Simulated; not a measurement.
Y₃ScO₆ (R3m) at 2 levels of theory

One geometry, relaxed with PBE; plane waves with PAW potentials, scalar-relativistic. No spin polarisation. Gaps are the least over mesh and band path; pressure is positive in compression.

Space group R3m:H (No. 160). a = 3.634 Å, b = 3.634 Å, c = 36.328 Å, α = 90.00°, β = 90.00°, γ = 120.00°
| atom | site | symmetry | x | y | z |
| --- | --- | --- | --- | --- | --- |
| Y | 3a | 3m | 0.6667 | 0.3333 | 0.1728 |
| Y | 3a | 3m | 0.6667 | 0.3333 | 0.0080 |
| Y | 3a | 3m | 0.0000 | 0.0000 | 0.0908 |
| Sc | 3a | 3m | 0.0000 | 0.0000 | 0.2523 |
| O | 3a | 3m | 0.6667 | 0.3333 | 0.2440 |
| O | 3a | 3m | 0.6667 | 0.3333 | 0.0767 |
| O | 3a | 3m | 0.0000 | 0.0000 | 0.1929 |
| O | 3a | 3m | 0.0000 | 0.0000 | 0.0284 |
| O | 3a | 3m | 0.0000 | 0.0000 | 0.3063 |
| O | 3a | 3m | 0.3333 | 0.6667 | 0.1359 |

```csv
level,cutoff (eV),k mesh,gap (eV),pressure (GPa)
PBE,420,6×6×6,2.98,0.0
```

Question: What comes out on the same cell with PBEsol?

Answer:
| level | cutoff (eV) | k mesh | gap (eV) | pressure (GPa) |
| --- | --- | --- | --- | --- |
| PBEsol | 420 | 6×6×6 | 2.93 | -5.1 |

The cell was found from a structure generator's guess, not taken from experiment.

Wall-clock times with 10 atoms in the input, where recorded: PBE cell relaxation, 32 s; PBEsol single point, 67 s; PBE single point, 72 s. They ran on 4 threads of Intel Xeon at 2.7 GHz. Each time covers all that its run computed. The hosts were shared, and the program was a development build.
